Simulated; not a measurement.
Relaxing NaCl3

These are results of DFT PBE, scalar-relativistic, plane waves, PAW, not measurements. Cutoff 420 eV, Γ-centred k mesh, Gaussian smearing, no spin polarisation in the final step.

The start puts NaCl3 on the AlF3 structure type (R-3c, No. 167), with Na in place of Al, Cl in place of F, at a guessed volume.

```
Na Cl
1.0
     3.24074    1.87104    5.45379
    -3.24074    1.87104    5.45379
     0.00000   -3.74209    5.45379
Na Cl
2 6
Direct
  0.50000 0.50000 0.50000
  0.00000 0.00000 0.00000
  0.17750 0.32250 0.75000
  0.75000 0.17750 0.32250
  0.32250 0.75000 0.17750
  0.82250 0.67750 0.25000
  0.25000 0.82250 0.67750
  0.67750 0.25000 0.82250
```

Cell and atoms relax at zero pressure; the relaxation can't lower the symmetry of the start. After a coarse first stage the cell is made exact in the group found at 0.06 Å.

The zero of energy is the elements' standard structures at the same level (Cl₂ as a molecule); no fitted shifts are applied.

**Question.** Which crystal results?

**Answer.** It ends in R-3m (No. 166). Conventional cell: a = 5.785 Å, c = 13.571 Å. Na has 6 Cl at 2.81 Å; Cl has 2 Na at 2.81 Å and 4 Cl at 2.89 Å.

```cif
data_structure
_symmetry_space_group_name_H-M 'R-3m:H'
_symmetry_Int_Tables_number 166
_cell_length_a 5.7848
_cell_length_b 5.7848
_cell_length_c 13.5710
_cell_angle_alpha 90.000
_cell_angle_beta 90.000
_cell_angle_gamma 120.000
_cell_volume 393.30
loop_
_atom_site_label
_atom_site_type_symbol
_atom_site_symmetry_multiplicity
_atom_site_Wyckoff_symbol
_atom_site_fract_x
_atom_site_fract_y
_atom_site_fract_z
_atom_site_occupancy
Na1 Na 3 a 0.00000 0.00000 0.00000 1
Cl1 Cl 9 d 0.33333 0.16667 0.16667 1
```

**Question.** What are its volume, energy, density and gap?

**Answer.** The volume per atom is 32.77 Å³. The density is 1.64 g/cm³ and the energy over the elements is -0.59 eV/atom. The gap on the 12×12×12 mesh is 0 eV (a metal).

The final run used a 12×12×12 mesh on its 4-atom cell and 0.10 eV smearing. For metals, differences of a few meV/atom aren't resolved. A structure relaxed within its symmetry needn't be a true minimum.

Cost: 4 runs of about 3.9 core-minutes in all, on Intel Xeon Platinum 8259CL (Skylake/Cascade Lake) (shared hosts).